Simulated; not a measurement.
## RhO2, a known structure type with other elements, at an estimated volume

```
Rh O
1.0
     4.49967    0.00000    0.00000
     0.00000    4.49967    0.00000
     0.00000    0.00000    2.95786
Rh O
2 4
Direct
  0.00000 0.00000 0.00000
  0.50000 0.50000 0.50000
  0.30400 0.30400 0.00000
  0.69600 0.69600 0.00000
  0.80400 0.19600 0.50000
  0.19600 0.80400 0.50000
```

Single point with PBE, with U_eff = 2.58 eV on Rh d (all-electron-ortho-atomic projectors), collinear spin. Cutoff 420 eV, PAW datasets, 5×5×8 Γ-centred k mesh, gaussian filling (width 0.0122 eV).

No atom carries over 0.3 μB, and the net moment is 0.45 μB a cell; the state need not be the lowest.

**Question.** Describe some of the short contacts.

**Answer.** Rh–O at 1.93 Å: least valence density 0.90 e/Å³ and ELF 0.23 there. These are pseudo-fields; inside the PAW spheres they differ from the all-electron ones.

**Question.** Where is the largest force?

**Answer.** The largest is on O3 (and as large on other atoms): 0.33 eV/Å, components (-0.23, -0.23, 0.00). It makes 0° with the line to a nearest neighbour, Rh1 at 1.93 Å, pointing towards it.

**Question.** What does the stress say?

**Answer.** The pressure is 20.7 GPa (compression positive), so with the atoms held at these fractions the cell would first expand. The principal stresses 14.5, 14.5, 33.1 GPa differ, so its shape would change too.

**Question.** Is there a gap?

**Answer.** It is a metal, with about 3.8 states/eV a cell as the mean within 0.25 eV of the Fermi level, mostly O p (56 %) and Rh d (42 %).

Origin: a known structure type with other elements, at an estimated volume, so it need not be a known compound. Caveats: atoms or cell far from equilibrium.

Run time: the run behind this (6 atoms in its input) needed 2.7 min (wall time) on one thread (processor not recorded). Command: `dft run input.yaml --threads 1 --pin off --max-ram 2560MiB --backend cpu --events-out ev --progress --plain --runs-dir out`. The program was a development build.
